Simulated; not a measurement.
AgNbO3, cubic perovskite, relaxed with r2SCAN, was run under altered settings. All numbers are computed, without spin polarisation but where a row says otherwise.

```xyz
5
Lattice="3.9615 0.0000 0.0000 0.0000 3.9615 0.0000 0.0000 0.0000 3.9615" Properties=species:S:1:pos:R:3 pbc="T T T"
Ag    0.0000    0.0000    0.0000
Nb    1.9807    1.9807    1.9807
O     1.9807    1.9807    0.0000
O     1.9807    0.0000    1.9807
O     0.0000    1.9807    1.9807
```

The base run's other keys:
```yaml
kpoints:
  mp_grid: { grid: [4, 4, 4] }
hamiltonian:
  xc: hse06
scf:
  occupations: { method: fixed }
  n_extra_bands: 5
```

It takes 14 iterations with 1213 plane waves at 420 eV and 10 k points, and leaves a mean stress of -1.78 GPa. The gap over this mesh is 2.700 eV. It ran on 4 threads of Arm Neoverse N1, with other jobs on the host.

Outcomes, with energy and stress as changes against the base:
```
                                 setting    outcome  ΔF (meV/atom)  Δ mean stress (GPa)  gap on the mesh (eV)  iterations  wall time
                      hamiltonian.xc: hf  converged              –                 +1.1                10.962          27       26 s
PBE hybrid, exx coeff 1.0, omega 0.1 1/Å  converged              –                -16.5                 9.194          26       27 s
                     scf.mixing.ndim: 30  converged            0.0                  0.0                 2.700          14       20 s
```
A dash marks a value that wasn't obtained or can't be compared. Stress is positive in compression. The base took 19 s.

- hamiltonian.xc: hf. The mean stress moves by +1.1 GPa and the gap on the mesh by +8.262 eV (to 10.962). It's another functional on the same cell, so totals aren't comparable.
- PBE hybrid, exx coeff 1.0, omega 0.1 1/Å. That is 100 % exact exchange, screened with ω = 0.1 1/Å, against HSE06's 25 % screened at 0.208 1/Å. The mean stress moves by -16.5 GPa and the gap on the mesh by +6.494 eV (to 9.194). Totals of different functionals aren't comparable. The program warns that on this mesh the truncation of the exchange isn't bounded, so part of the change can be an error of the mesh.

Within 1 meV an atom, 0.1 GPa and 0.005 eV of the base stay: scf.mixing.ndim: 30.

The runs are scalar-relativistic, without spin-orbit coupling.

The stress of a hybrid is loosely converged in these runs.

The meshes of the hybrids are coarse, so their gaps aren't converged to the digits shown.
